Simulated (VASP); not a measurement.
# GaP in VASP: relaxation of the atoms with PBEsol

Aim: the relaxation of the atoms of GaP with PBEsol.

All numbers are computed with VASP 6.6.1; they aren't measurements. Logs are shortened: lines on timing, memory, paths and dates and some standing lists are left out, and cuts for length are marked.

## (1) The structure

The cell holds a slab with vacuum, 12 atoms: a = 3.845 Å, b = 5.437 Å, c = 30.338 Å, α = 90.00°, β = 90.00°, γ = 90.00°.

The cell was built by a generator and needn't be a form met in nature.

## (2) Relaxation of the atoms, PBEsol

INCAR reads:

```
PREC = Accurate ; ENCUT = 520
EDIFF = 1E-6 ; ISMEAR = 0
SIGMA = 0.05 ; LREAL = False
LASPH = True ; NELM = 120
ALGO = Normal ; ISIF = 2
LWAVE = False ; LCHARG = False
LDIPOL = True ; IDIPOL = 3
DIPOL = 0.5 0.5 0.500 ; GGA = PS
IBRION = 2 ; NSW = 90
EDIFFG = -0.02 ; KPAR = 4
```

KPOINTS reads:

```
regular mesh
0
Gamma
  9 6 1
```

POSCAR reads:

```
GaP
1.0
    3.8445820100      0.0000000000      0.0000000000
    0.0000000000      5.4370600000      0.0000000000
    0.0000000000      0.0000000000     30.3380669500
Ga P
6 6
Direct
    0.0000000000      0.0000000000      0.3415933600
    0.5000000000      0.5000000000      0.4049547000
    0.0000000000      0.0000000000      0.4683193300
    0.5000000000      0.5000000000      0.5316806700
    0.0000000000      0.0000000000      0.5950420100
    0.5000000000      0.5000000000      0.6584066400
    0.5000000000      0.2500000000      0.3415933600
    0.0000000000      0.7500000000      0.4049547000
    0.5000000000      0.2500000000      0.4683193300
    0.0000000000      0.7500000000      0.5316806700
    0.5000000000      0.2500000000      0.5950420100
    0.0000000000      0.7500000000      0.6584066400
```

Potentials or basis: VASP PAW PBE potentials, release 64 (Ga_d, P).

Launch:

```bash
cat potpaw_PBE.64/Ga_d/POTCAR potpaw_PBE.64/P/POTCAR > POTCAR
mpirun -np 4 vasp_std > vasp.out
```

OUTCAR:

```text
PREC = Accurate
   ENCUT = 520
   EDIFF = 1E-6
   ISMEAR = 0
   LREAL = False
   LASPH = True
   NELM = 120
   ISIF = 2
   GGA = PS
   IBRION = 2
   NSW = 90
   EDIFFG = -0.02

 ion  position               nearest neighbor table
   1  0.000  0.000  0.342-   8 2.35   7 2.35   7 2.35
   2  0.500  0.500  0.405-   7 2.35   8 2.35   8 2.35   9 2.35
   3  0.000  0.000  0.468-  10 2.35   9 2.35   9 2.35   8 2.35
   4  0.500  0.500  0.532-   9 2.35  11 2.35  10 2.35  10 2.35
   5  0.000  0.000  0.595-  10 2.35  11 2.35  11 2.35  12 2.35
   6  0.500  0.500  0.658-  12 2.35  12 2.35  11 2.35
   7  0.500  0.250  0.342-   2 2.35   1 2.35   1 2.35
   8  0.000  0.750  0.405-   1 2.35   2 2.35   2 2.35   3 2.35
   9  0.500  0.250  0.468-   4 2.35   3 2.35   3 2.35   2 2.35
  10  0.000  0.750  0.532-   3 2.35   5 2.35   4 2.35   4 2.35
  11  0.500  0.250  0.595-   4 2.35   5 2.35   5 2.35   6 2.35
  12  0.000  0.750  0.658-   6 2.35   6 2.35   5 2.35

  LATTYP: Found a simple orthorhombic cell.
 ALAT       =     3.8445820100
 B/A-ratio  =     1.4142135571
 C/A-ratio  =     7.8911223304

  Lattice vectors:

 A1 = (   3.8445820100,   0.0000000000,   0.0000000000)
 A2 = (   0.0000000000,   5.4370600000,   0.0000000000)
 A3 = (   0.0000000000,   0.0000000000,  30.3380669500)

Analysis of symmetry for initial positions (statically):
=====================================================================
 Subroutine PRICEL returns:
 Original cell was already a primitive cell.

 Routine SETGRP: Setting up the symmetry group for a
 simple orthorhombic supercell.

 Subroutine GETGRP returns: Found  4 space group operations
 (whereof  2 operations were pure point group operations)
 out of a pool of  8 trial point group operations.

The static configuration has the point symmetry C_1h.
 The point group associated with its full space group is C_2v.

Analysis of symmetry for dynamics (positions and initial velocities):
=====================================================================
 Subroutine PRICEL returns:
 Original cell was already a primitive cell.

 Routine SETGRP: Setting up the symmetry group for a
 simple orthorhombic supercell.

 Subroutine GETGRP returns: Found  4 space group operations
 (whereof  2 operations were pure point group operations)
 out of a pool of  8 trial point group operations.

The dynamic configuration has the point symmetry C_1h.
 The point group associated with its full space group is C_2v.

 Subroutine INISYM returns: Found  4 space group operations
 (whereof  2 operations are pure point group operations),
 and found     1 'primitive' translations

----------------------------------------------------------------------------------------

                                     Primitive cell

  volume of cell :     634.1634

  direct lattice vectors                    reciprocal lattice vectors
     3.844582010  0.000000000  0.000000000     0.260106300  0.000000000  0.000000000
     0.000000000  5.437060000  0.000000000     0.000000000  0.183922929  0.000000000
     0.000000000  0.000000000 30.338066950     0.000000000  0.000000000  0.032961889

  length of vectors
     3.844582010  5.437060000 30.338066950     0.260106300  0.183922929  0.032961889

  position of ions in fractional coordinates (direct lattice)
     0.000000000  0.000000000  0.341593360
     0.500000000  0.500000000  0.404954700
     0.000000000  0.000000000  0.468319330
     0.500000000  0.500000000  0.531680670
     0.000000000  0.000000000  0.595042010
     0.500000000  0.500000000  0.658406640
     0.500000000  0.250000000  0.341593360
     0.000000000  0.750000000  0.404954700
     0.500000000  0.250000000  0.468319330
     0.000000000  0.750000000  0.531680670
     0.500000000  0.250000000  0.595042010
     0.000000000  0.750000000  0.658406640

  ion indices of the primitive-cell ions
   primitive index   ion index
                 1           1
                 2           2
                 3           3
                 4           4
                 5           5
                 6           6
                 7           7
                 8           8
                 9           9
                10          10
                11          11
                12          12

----------------------------------------------------------------------------------------

 KPOINTS: regular mesh

Automatic generation of k-mesh.
 Grid dimensions read from file:
 generate k-points for:    9    6    1

 Generating k-lattice:

  Cartesian coordinates                     Fractional coordinates (reciprocal lattice)
     0.028900700  0.000000000  0.000000000     0.111111111  0.000000000  0.000000000
     0.000000000  0.030653821  0.000000000     0.000000000  0.166666667  0.000000000
     0.000000000  0.000000000  0.032961889     0.000000000  0.000000000  1.000000000

  Length of vectors
     0.028900700  0.030653821  0.032961889

  Shift w.r.t. Gamma in fractional coordinates (k-lattice)
     0.000000000  0.000000000  0.000000000

 Subroutine IBZKPT returns following result:
 ===========================================

 Found     20 irreducible k-points:

 Following reciprocal coordinates:
            Coordinates               Weight
  0.000000  0.000000  0.000000      1.000000
  0.111111  0.000000  0.000000      2.000000
  0.222222  0.000000  0.000000      2.000000
  0.333333  0.000000  0.000000      2.000000
  0.444444  0.000000  0.000000      2.000000
  0.000000  0.166667  0.000000      2.000000
[... 12 lines left out ...]
  0.333333  0.500000  0.000000      2.000000
  0.444444  0.500000  0.000000      2.000000
   k-points           NKPTS =     20   k-points in BZ     NKDIM =     20   number of bands    NBANDS=     64
   number of dos      NEDOS =    301   number of ions     NIONS =     12
   total plane-waves  NPLWV = 288000
   dimension x,y,z NGX =    30 NGY =   40 NGZ =  240
   dimension x,y,z NGXF=    60 NGYF=   80 NGZF=  480
   ions per type =               6   6
   NGX,Y,Z   is equivalent  to a cutoff of  12.97, 12.23, 13.15 a.u.
   NGXF,Y,Z  is equivalent  to a cutoff of  25.94, 24.46, 26.30 a.u.
 SYSTEM =  unknown system
   PREC   = accura    normal or accurate (medium, high low for compatibility)
   ISTART =      0    job   : 0-new  1-cont  2-samecut
   ICHARG =      2    charge: 1-file 2-atom 10-const
   ISPIN  =      1    spin polarized calculation?
   LNONCOLLINEAR =      F non collinear calculations
   LSORBIT =      F    spin-orbit coupling
   LASPH  =      T    aspherical Exc in radial PAW
   ENCUT  =  520.0 eV  38.22 Ry    6.18 a.u.   7.15 10.11 56.41*2*pi/ulx,y,z
   NELM   =    120;   NELMIN=  2; NELMDL= -5     # of ELM steps
   EDIFF  = 0.1E-05   stopping-criterion for ELM
   LREAL  =      F    real-space projection
   EDIFFG = -.2E-01   stopping-criterion for IOM
   NSW    =     90    number of steps for IOM
   IBRION =      2    ionic relax: 0-MD 1-quasi-New 2-CG
   NFREE  =      1    steps in history (QN), initial steepest desc. (CG)
   ISIF   =      2    stress and relaxation
   ISYM   =      2    0-nonsym 1-usesym 2-fastsym
   POTIM  = 0.5000    time-step for ionic-motion
   TEBEG  =    0.0;   TEEND  =   0.0 temperature during run
   PSTRESS=    0.0 pullay stress
   NELECT =     108.0000    total number of electrons
   NUPDOWN=      -1.0000    fix difference up-down
   EMIN   =  10.00;   EMAX   =-10.00  energy-range for DOS
   EFERMI =   0.00;   METHOD = LEGACY
   ISMEAR =     0;   SIGMA  =   0.05  broadening in eV -4-tet -1-fermi 0-gaus
   EFERMI_NEDOS =   21; number of points for ismear=-14 and -15
   IALGO  =     38    algorithm
   IMIX   =      4    mixing-type and parameters
     AMIX     =   0.40;   BMIX     =  1.00
     AMIX_MAG =   1.60;   BMIX_MAG =  1.00
  volume/ion in A,a.u.               =      52.85       356.63
  Fermi-wavevector in a.u.,A,eV,Ry     =   0.907435  1.714804 11.203567  0.823439
  Thomas-Fermi vector in A             =   2.031242
   LORBIT       =      0    0 simple, 1 ext, 2 COOP (PROOUT), +10 PAW based schemes
   GGA     = PS    functional components
   LHFCALC =     F    Hartree Fock is set to
   AEXX    =    0.0000 exact exchange contribution
   IVDW    =     0    specifies the selected vdW correction
   LEPSILON=     F    determine dielectric tensor
   LRPA    =     F    only Hartree local field effects (RPA)
 conjugate gradient relaxation of ions
 non-spin polarized calculation
 Gauss-broadening in eV      SIGMA  =   0.05
  energy-cutoff  :      520.00
  volume of cell :      634.16
 maximum number of plane-waves:     17162
 NGX is ok and might be reduce to    30
   NGX = 15   NGY = 21   NGZ =113

--------------------------------------- Ionic step        1  -------------------------------------------

 number of electron     108.0000088 magnetization

 Free energy of the ion-electron system (eV)
  ---------------------------------------------------
  ext. energy  EPLUGINS =         0.00000000
  ---------------------------------------------------
  free energy    TOTEN  =       -55.84868055 eV

  energy without entropy =      -55.84868055  energy(sigma->0) =      -55.84868055

------------------------ aborting loop because EDIFF is reached ----------------------------------------

  FORCE on cell =-STRESS in cart. coord.  units (eV):
  Direction    XX          YY          ZZ          XY          YZ          ZX
  --------------------------------------------------------------------------------------
  -------------------------------------------------------------------------------------
  Total       -2.6406445     -2.7804913      0.1222538      0.0000000      0.0000000      0.0000000
  in kB       -6.6714366     -7.0247515      0.3088672      0.0000000      0.0000000      0.0000000
  external PRESSURE =      -4.4624403 kB  Pullay stress =       0.0000000 kB
[... 119 lines left out ...]
  FREE ENERGIE OF THE ION-ELECTRON SYSTEM (eV)
  ---------------------------------------------------
  free  energy   TOTEN  =       -56.7162233026 eV

  energy  without entropy=      -56.7162233026  energy(sigma->0) =      -56.71622330

[... ionic steps 4 to 15 ...]

--------------------------------------- Ionic step       16  -------------------------------------------

 number of electron     107.9999986 magnetization

------------------------ aborting loop because EDIFF is reached ----------------------------------------

  FORCE on cell =-STRESS in cart. coord.  units (eV):
  Direction    XX          YY          ZZ          XY          YZ          ZX
  --------------------------------------------------------------------------------------
  -------------------------------------------------------------------------------------
  Total       -2.4601219     -1.0195376     -0.3012384      0.0000000      0.0000000      0.0000000
  in kB       -6.2153566     -2.5758031     -0.7610616      0.0000000      0.0000000      0.0000000
  external PRESSURE =      -3.1840738 kB  Pullay stress =       0.0000000 kB
[... 77 lines left out ...]
  energy  without entropy=      -57.2449539012  energy(sigma->0) =      -57.24495390

--------------------------------------- Ionic step       18  -------------------------------------------

 number of electron     107.9999988 magnetization

 dipolmoment           0.000000      0.000000      0.001008 electrons x Angstroem

 Free energy of the ion-electron system (eV)
  ---------------------------------------------------
  ext. energy  EPLUGINS =         0.00000000
  ---------------------------------------------------
  free energy    TOTEN  =       -57.24523378 eV

  energy without entropy =      -57.24523378  energy(sigma->0) =      -57.24523378

 E-fermi :  -1.2819     XC(G=0):  -4.2793

 val. band max:       -1.5322822629   @ k =   0.0000   0.0000   0.0000
 cond. band min:      -0.5333379115   @ k =   0.4444   0.0000   0.0000
 fundamental gap:      0.9989443514
 Fermi energy:        -1.2818852580

 k-point     1 :       0.0000    0.0000    0.0000
  band No.  band energies     occupation
      1     -16.2768      2.00000
      2     -16.2692      2.00000
      3     -16.1875      2.00000
      4     -16.1795      2.00000
      5     -16.1432      2.00000
      6     -16.1352      2.00000
[... 1329 lines left out ...]
     63       3.0201      0.00000
     64       3.0212      0.00000

------------------------ aborting loop because EDIFF is reached ----------------------------------------

 vacuum level on the upper side and lower side of the slab       (xc-potential included)        -0.074        -0.083

  FORCE on cell =-STRESS in cart. coord.  units (eV):
  Direction    XX          YY          ZZ          XY          YZ          ZX
  --------------------------------------------------------------------------------------
  -------------------------------------------------------------------------------------
  Total       -2.4311682     -0.9272108     -0.2009685      0.0000000      0.0000000      0.0000000
  in kB       -6.1422068     -2.3425448     -0.5077353      0.0000000      0.0000000      0.0000000
  external PRESSURE =      -2.9974956 kB  Pullay stress =       0.0000000 kB

 VOLUME and BASIS-vectors are now :
 -----------------------------------------------------------------------------
  energy-cutoff  :      520.00
  volume of cell :      634.16
      direct lattice vectors                 reciprocal lattice vectors
     3.844582010  0.000000000  0.000000000     0.260106300  0.000000000  0.000000000
     0.000000000  5.437060000  0.000000000     0.000000000  0.183922929  0.000000000
     0.000000000  0.000000000 30.338066950     0.000000000  0.000000000  0.032961889
[... 18 lines left out ...]
  FREE ENERGIE OF THE ION-ELECTRON SYSTEM (eV)
  ---------------------------------------------------
  free  energy   TOTEN  =       -57.2452337759 eV

  energy  without entropy=      -57.2452337759  energy(sigma->0) =      -57.24523378

 reached required accuracy - stopping structural energy minimisation

 vacuum level on the upper side and lower side of the slab         3.690         3.681
```

Run time: 45 min. Hardware: 4 MPI ranks of Intel Xeon 6975P-C (Granite Rapids), shared host; peak memory 1.1 GiB.

What came out:

```
Free energy                  : -57.2452 eV
Energy gained by relaxing    : 116.4 meV/atom
Ionic steps                  : 18
Largest force after relaxing : 0.016 eV/Å
Band gap on the k mesh       : 1.00 eV, indirect (least direct gap 1.64 eV)
```

Forces in eV/Å, atoms in the order of the input:
```
Ga   0.000 -0.001  0.003
Ga   0.000  0.009  0.000
Ga   0.000  0.008  0.005
Ga   0.000  0.008 -0.005
Ga   0.000  0.009  0.000
Ga   0.000 -0.001 -0.003
P    0.000 -0.007  0.014
P    0.000 -0.006 -0.011
P    0.000 -0.003  0.013
P    0.000 -0.003 -0.013
P    0.000 -0.006  0.011
P    0.000 -0.007 -0.014
```

Step by step:
```tsv
step	energy change (eV)	largest force (eV/Å)	pressure (GPa)
1	0.0000	1.9047	-0.45
2	-0.5037	1.4247	-0.35
3	-0.8675	0.9776	-0.18
4	-1.1907	0.6109	-0.37
5	-1.2996	0.4307	-0.52
6	-1.3471	0.3065	-0.46
7	-1.3479	0.2792	-0.47
8	-1.3701	0.2380	-0.43
9	-1.3778	0.2133	-0.40
10	-1.3914	0.1198	-0.37
11	-1.3917	0.1431	-0.36
12	-1.3950	0.0425	-0.34
13	-1.3951	0.0359	-0.35
14	-1.3957	0.0243	-0.34
15	-1.3960	0.0338	-0.34
16	-1.3963	0.0284	-0.32
17	-1.3963	0.0255	-0.32
18	-1.3966	0.0158	-0.30
```

Final structure:
```cif
data_structure
_symmetry_space_group_name_H-M 'P 1'
_symmetry_Int_Tables_number 1
_cell_length_a 3.8446
_cell_length_b 5.4371
_cell_length_c 30.3381
_cell_angle_alpha 90.000
_cell_angle_beta 90.000
_cell_angle_gamma 90.000
_cell_volume 634.16
loop_
_atom_site_label
_atom_site_type_symbol
_atom_site_fract_x
_atom_site_fract_y
_atom_site_fract_z
_atom_site_occupancy
Ga1 Ga 0.00000 0.05500 0.35566 1
Ga2 Ga 0.50000 0.48107 0.40191 1
Ga3 Ga 0.00000 0.98419 0.46956 1
Ga4 Ga 0.50000 0.48419 0.53044 1
Ga5 Ga 0.00000 0.98107 0.59808 1
Ga6 Ga 0.50000 0.55500 0.64434 1
P1 P 0.50000 0.26194 0.33440 1
P2 P 0.00000 0.73159 0.40564 1
P3 P 0.50000 0.23621 0.46703 1
P4 P 0.00000 0.73621 0.53297 1
P5 P 0.50000 0.23159 0.59436 1
P6 P 0.00000 0.76194 0.66560 1
```

Caveat: the PAW data sets were made with another functional, which shifts forces and pressure a little.
